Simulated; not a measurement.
Levels of theory for AgF (h-MgO type)

All numbers come from a PAW code. The calculation is non-magnetic, and the structure need not be a phase that has been made.

AgF, h-MgO type, relaxed with r2SCAN. The symmetry is P6_3/mmc (No. 194, hexagonal); a = 4.117 Å, c = 4.859 Å in the conventional setting, 17.83 Å³ an atom. Ag is surrounded by 5 F at 2.38–2.43 Å; F is surrounded by 5 Ag at 2.38–2.43 Å.

```yaml
crystal:
  lattice:
    - [4.11719, 0.00000, 0.00000]
    - [-2.05859, 3.56559, 0.00000]
    - [0.00000, 0.00000, 4.85934]
  atoms:
    - { symbol: Ag, position: [0.33333, 0.66667, 0.25000] }
    - { symbol: Ag, position: [0.66667, 0.33333, 0.75000] }
    - { symbol: F, position: [0.66667, 0.33333, 0.25000] }
    - { symbol: F, position: [0.33333, 0.66667, 0.75000] }
```

Relaxed lattice by functional, symmetry kept:

| functional | k mesh | a (Å) | c (Å) | volume (Å³/atom) |
| --- | --- | --- | --- | --- |
| PBE | 12×12×6 | 4.187 | 5.006 | 19.01 |
| r2SCAN | 6×6×6 | 4.117 | 4.859 | 17.83 |
| PBEsol | 6×6×6 | 4.100 | 4.830 | 17.58 |
| LDA | 6×6×6 | 4.005 | 4.732 | 16.43 |
| HSE06 | 6×6×4 | 4.161 | 4.988 | 18.70 |

Gaps on the r2SCAN cell, each the least over its mesh and the special points:
```tsv
level	k mesh	gap (eV)	kind	edges	least direct gap (eV)	rough cost
LDA	12×12×6	none (overlap 0.37)	–	–	–	11 core-seconds
PBE	12×12×6	none (overlap 0.14)	–	–	–	21 core-seconds
PBE+SOC	12×12×6	none (overlap 0.17)	–	–	–	2.2 core-minutes
r2SCAN	12×12×6	0.23	indirect	H → Γ	0.67	24 core-seconds
HSE06	6×6×4	1.70	indirect	H → Γ	2.15	5 core-minutes
```
All runs use a smearing of 0.02 eV.
Wave cutoffs: 420 eV, 500 eV (r2SCAN).
Costs come from shared machines and give only the order; PBE's includes the band path.

HSE06 gives an indirect gap of 1.70 eV, from H to Γ; the least direct gap is 2.15 eV at Γ. PBE+SOC gives no gap: the lowest nominally empty band dips 0.17 eV below the top of the last filled one (its bottom at Γ, the top at H), so the cell is a metal or semimetal at this level.

The levels disagree on the kind of gap: indirect with r2SCAN, HSE06; no gap with LDA, PBE, PBE+SOC.

Only the levels marked +SOC include spin-orbit coupling.

The meshes of the hybrids are coarse, so their gaps aren't converged to the digits shown.
